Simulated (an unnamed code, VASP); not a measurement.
One calculation of Al, two programs

INCAR

```
ALGO = Normal ; EDIFF = 1E-7
EDIFFG = -0.01 ; ENCUT = 600
GGA = PS ; IBRION = 2
ISIF = 3 ; ISMEAR = -1
LASPH = True ; LCHARG = False
LREAL = False ; LWAVE = False
NELM = 100 ; NSW = 80
PREC = Accurate ; SIGMA = 0.1
```

Contents of KPOINTS:

```
k-points
0
Gamma
  10 10 10
```

File POSCAR:

```
Al
1.0
    0.0000000000      2.8194727963      2.8194727963
    2.8194727963      0.0000000000      2.8194727963
    2.8194727963      2.8194727963      0.0000000000
Al
2
Direct
    0.1250000000      0.1250000000      0.1250000000
    0.8750000000      0.8750000000      0.8750000000
```

Input for the unnamed code:

```yaml
crystal:
  lattice:
    - [0.0, 2.8194727963, 2.8194727963]
    - [2.8194727963, 0.0, 2.8194727963]
    - [2.8194727963, 2.8194727963, 0.0]
  atoms:
    - { symbol: Al, position: [0.125, 0.125, 0.125] }
    - { symbol: Al, position: [0.875, 0.875, 0.875] }
hamiltonian:
  xc: pbesol
  pseudopotentials:
    kind: paw
    paw:
      Al: "pseudopotentials/Al.paw"
basis:
  ecutwfc: 420
  fft_grid_basis: typed
kpoints:
  mp_grid: { grid: [10, 10, 10], shift: [0, 0, 0] }
magnetization:
  spin_polarized: false
scf:
  occupations: { method: fermi_dirac, width: 0.1 }
relax:
  max_steps: 60
  f_tol: 0.01
  cell: {}
output:
  write_density: true
  write_potential: true
  elf: true
  volumetric_format: npy
```

The cell was built by a generator and needn't be a form met in nature.

Alike in both runs: task relaxation of cell and atoms; functional PBEsol; k mesh 10 × 10 × 10; occupations fermi-dirac, width 0.1 eV; no spin polarisation.

|  | VASP | unnamed code |
| --- | --- | --- |
| version | VASP 6.6.1 | unnamed code |
| potentials or method | VASP PAW PBE potentials, release 64 (Al) | plane waves (420 eV) with PAW, scalar-relativistic |
| plane-wave cutoff (eV) | 600 | 420 |
| valence electrons in the cell | 6 | 6 |

The unnamed code gave:

| Item | Value |
| --- | --- |
| relaxed volume (Å³/atom) | 26.93 |
| relaxed cell length with the largest relative difference (Å) | 4.239 |
| energy change over the relaxation (meV/atom) | -129 |

**Question.** Estimate VASP's values.

**Answer.** Relaxed volume (Å³/atom): 26.93; relaxed cell length with the largest relative difference (Å): 4.239; energy change over the relaxation (meV/atom): -131.

The unnamed code warned: «pseudo_functional_mismatch».

Caveats: the volume moved by over 15 % (VASP); the PAW data sets were made with another functional, which shifts forces and pressure a little (VASP).

Cost of the runs:

|  | unnamed code | VASP |
| --- | --- | --- |
| wall time | 3.9 s | not given |
| run on | 2 threads | 1 core |
| processor | Arm Neoverse V1 | Intel Xeon Platinum 8488C (Sapphire Rapids) |
| launch command | not recorded | `mpirun -np 1 vasp_std > vasp.out` |

Each time is that of a single run on a host shared with other jobs, which can slow it. The unnamed code's time covers its whole relaxation, of 7 steps. The unnamed code was a development build. These times show the scale of the cost.
